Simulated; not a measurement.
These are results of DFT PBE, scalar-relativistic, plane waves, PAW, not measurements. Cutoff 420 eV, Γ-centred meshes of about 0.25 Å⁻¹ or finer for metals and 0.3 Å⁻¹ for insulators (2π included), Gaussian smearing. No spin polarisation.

These are static total energies at zero pressure.

Two relaxed structures of Hf5S3:

A.

```
CELL_PARAMETERS angstrom
3.35516 0.00000 0.00000
-1.67758 2.90565 0.00000
0.00000 0.00000 15.51113
ATOMIC_POSITIONS crystal
Hf 0.66667 0.33333 0.22911
Hf 0.66667 0.33333 0.77089
Hf 0.66667 0.33333 0.00000
Hf 0.00000 0.00000 0.38590
Hf 0.00000 0.00000 0.61410
S 0.00000 0.00000 0.11225
S 0.00000 0.00000 0.88775
S 0.33333 0.66667 0.50000
```

B.

```
CELL_PARAMETERS angstrom
3.19246 0.00000 0.00000
0.00000 3.19246 0.00000
0.00000 0.00000 14.25785
ATOMIC_POSITIONS crystal
Hf 0.00000 0.00000 0.84186
Hf 0.00000 0.00000 0.15814
Hf 0.00000 0.00000 0.38775
Hf 0.00000 0.00000 0.61225
Hf 0.50000 0.50000 0.00000
S 0.50000 0.50000 0.27862
S 0.50000 0.50000 0.50000
S 0.50000 0.50000 0.72138
```

Task: Which would you expect to be lower, and how large is the difference?

Result: A is lower, by 0.31 eV/atom. A has space group P-6m2 (No. 187), 18.9 Å³/atom and no gap on its mesh; B has space group P4/mmm (No. 123), 18.2 Å³/atom and no gap. Counting S atoms around Hf (those within 1.25 times the shortest such distance or 1.15 times the sum of covalent radii; the shortest distance is added where it is long for a bond; a slash parts the counts of unlike sites), A has Hf 3/6 and B has Hf 2 from 4.0 Å/4/8. The lower one is the more open, so pressure narrows the difference. In A, Hf on a site of symmetry 3m is surrounded by 3 S at 2.65 Å and 3 Hf at 3.11 Å; Hf on a site of symmetry -6m2 is surrounded by 6 S at 2.60 Å; around S on a site of symmetry 3m lie 6 Hf at 2.60–2.65 Å; 2 more sites not described. In B, Hf on a site of symmetry 4mm has 4 S at 2.84 Å and 9 Hf at 3.19–3.27 Å; Hf on a second site of symmetry 4mm has 8 S at 2.74–2.77 Å and 6 Hf at 3.19–3.27 Å; around S on a site of symmetry 4mm lie 8 Hf at 2.74–2.84 Å and 5 S at 3.16–3.19 Å; 2 more sites not described. Both come from trial cells of a structure search.

These runs have no spin–orbit coupling, which can matter for Hf. Cells relaxed within their symmetry can be saddle points.

Of two of the runs behind this (PBE cell relaxation; inputs of 8 atoms), the shorter needed 1.8 min of wall time and the longer 14 min, on 1 to 4 threads of AMD EPYC 7571. Launch command of the longer: `dft run input.yaml --threads 1 --pin off --max-ram 2560MiB --backend cpu --events-out ev --progress --plain --runs-dir out`. The hosts were shared, so the times are rough. The program was a development build.
